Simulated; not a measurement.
**⁴⁹Ti nuclear quadrupole resonance in Ti2O3 under strain**

Cell: a structure deposited in the COD, relaxed with PBE at fixed cell and then changed (z stretched by 3 %, ions relaxed).

```yaml
crystal:
  lattice:
    - [2.57450, 1.48639, 4.68375]
    - [-2.57450, 1.48639, 4.68375]
    - [0.00000, -2.97278, 4.68375]
  atoms:
    - { symbol: Ti, position: [0.84527, 0.84527, 0.84527] }
    - { symbol: Ti, position: [0.65473, 0.65473, 0.65473] }
    - { symbol: Ti, position: [0.15473, 0.15473, 0.15473] }
    - { symbol: Ti, position: [0.34527, 0.34527, 0.34527] }
    - { symbol: O, position: [0.06114, 0.43886, 0.75000] }
    - { symbol: O, position: [0.75000, 0.06114, 0.43886] }
    - { symbol: O, position: [0.43886, 0.75000, 0.06114] }
    - { symbol: O, position: [0.93886, 0.56114, 0.25000] }
    - { symbol: O, position: [0.25000, 0.93886, 0.56114] }
    - { symbol: O, position: [0.56114, 0.25000, 0.93886] }
```

Atoms are numbered from 1 in the order listed; like atoms form one site, named after its first atom.

The numbers come from a DFT calculation (PBE, plane waves and PAW, scalar-relativistic, collinear spin, 420 eV cutoff, Γ-centred 9×9×9 k-points, Fermi–Dirac smearing 0.05 eV). Start moments as typed (μB): 1 on each Ti, none on the rest.

⁴⁹Ti: I = 7/2, Q = 247.0 mb (year-2017 value). Static lattice, zero field.

Q: The simulated lines lie at 0.910, 1.82, 2.73 MHz. What are |C_Q|, η and |V_zz| at Ti?

A: For I = 7/2 and η = 0 the lines are |C_Q|/14 times 1, 2 and 3; η shifts the lowest up most. Here |C_Q| = 12.7 MHz, η = 0.00 and |V_zz| = 2.13 × 10²¹ V/m². The calculation gives V_zz negative; the lines don't show the sign. The site has 6 O at 2.04–2.09 Å.

An axis of threefold or higher order runs through Ti, so V_zz lies along it and η is zero.

The run finds no gap above 0.1 eV (a metal, or nearly one), so the gradients can move by 10 % or more with the k-mesh. Semilocal functionals can leave a metal where correlation in the d or f shell opens a gap in the real compound, and that would change the values at and beside Ti. The start moments die out, and the run ends without spin.

Cost: the run behind this (10 atoms in its input) took 61 s of wall time on 4 threads of Intel Xeon Platinum 8259CL (Skylake/Cascade Lake), with a peak memory of 1.2 GiB. Command: `dft run input.yaml --threads 4 --pin off --max-ram 8192MiB --backend cpu --events-out ev --progress --plain --runs-dir out`. The host was shared, so the time is rough. The program was a development build.
